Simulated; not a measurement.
The calculation used an electronic-structure code, DFT PBE, scalar-relativistic, plane waves, PAW. Settings: cutoff 420 eV, Γ-centred meshes spaced at most about 0.3 Å⁻¹, and about 0.25 Å⁻¹ or finer for metals (2π included), Gaussian smearing. No spin polarisation.

Each guess is relaxed in cell and atoms at zero pressure, on a coarse mesh first where it starts far from rest and then on a converged one. The steps can't lower the symmetry of the start, but it can rise. Energies are static (0 K, no zero-point motion).

Two unrelaxed guesses for BeAlS₃:

A.

```yaml
crystal:
  lattice:
    - [2.89646, -3.20878, 0.00000]
    - [2.89646, 3.20878, 0.00000]
    - [0.00000, 0.00000, 4.08023]
  atoms:
    - { symbol: Be, position: [0.50000, 0.50000, 0.50000] }
    - { symbol: Al, position: [0.00000, 0.00000, 0.00000] }
    - { symbol: S, position: [0.00000, 0.00000, 0.50000] }
    - { symbol: S, position: [0.00000, 0.50000, 0.00000] }
    - { symbol: S, position: [0.50000, 0.00000, 0.00000] }
```

B.

```yaml
crystal:
  lattice:
    - [5.08626, 0.00000, 0.00000]
    - [-2.54313, 4.40483, 0.00000]
    - [0.00000, 0.00000, 4.43030]
  atoms:
    - { symbol: Be, position: [0.00000, 0.00000, 0.50000] }
    - { symbol: Al, position: [0.00000, 0.00000, 0.00000] }
    - { symbol: S, position: [0.50000, 0.00000, 0.50000] }
    - { symbol: S, position: [0.00000, 0.50000, 0.50000] }
    - { symbol: S, position: [0.50000, 0.50000, 0.50000] }
```

Question: Do they relax into the same structure? If not, which is lower?

Answer: No. A ends lower, by 0.50 eV/atom. A: Cmmm at 15.2 Å³/atom → Cmmm at 19.2 Å³/atom; B: P6/mmm at 19.9 Å³/atom → P6/mmm at 20.7 Å³/atom. Counting S atoms around Al and Be (those within 1.25 times the shortest such distance or 1.15 times the sum of covalent radii; the shortest distance is added where it is long for a bond), the end of A has Be 2, Al 6 and the end of B has Be 6 from 2.5 Å, Al 12 from 3.4 Å. The end of A holds S–S chains (shortest 2.29 Å); in the end of B the shortest S–S distance is 2.55 Å, near bonding range too. End of A. Conventional cell: a = 4.572 Å, b = 8.250 Å, c = 5.081 Å. Be is surrounded by 2 S at 2.29 Å; Al is surrounded by 4 S at 2.36 Å and 2 S at 2.54 Å; S on a site of symmetry mmm is surrounded by 2 Be at 2.29 Å and 2 Al at 2.54 Å; 1 more site not described. End of B. Conventional cell: a = 5.096 Å, c = 4.612 Å. Around Be lie 2 Al at 2.31 Å and 6 S at 2.55 Å; Al is surrounded by 2 Be at 2.31 Å; S is surrounded by 4 S at 2.55 Å and 2 Be at 2.55 Å.

Ends held by symmetry can be saddle points. Neither end is the lowest form computed: that has space group P4mm (No. 99) and lies 0.40 eV/atom below the better end. Even the lowest of the cells shown lies +0.16 eV/atom against the elements. In Cmmm, P6/mmm an odd number of electrons in the primitive cell allows no gap without spin; a larger cell or a magnetic state could open one. Some structure types and database cells were kept out of the candidates from the start, so a known form may be missing.
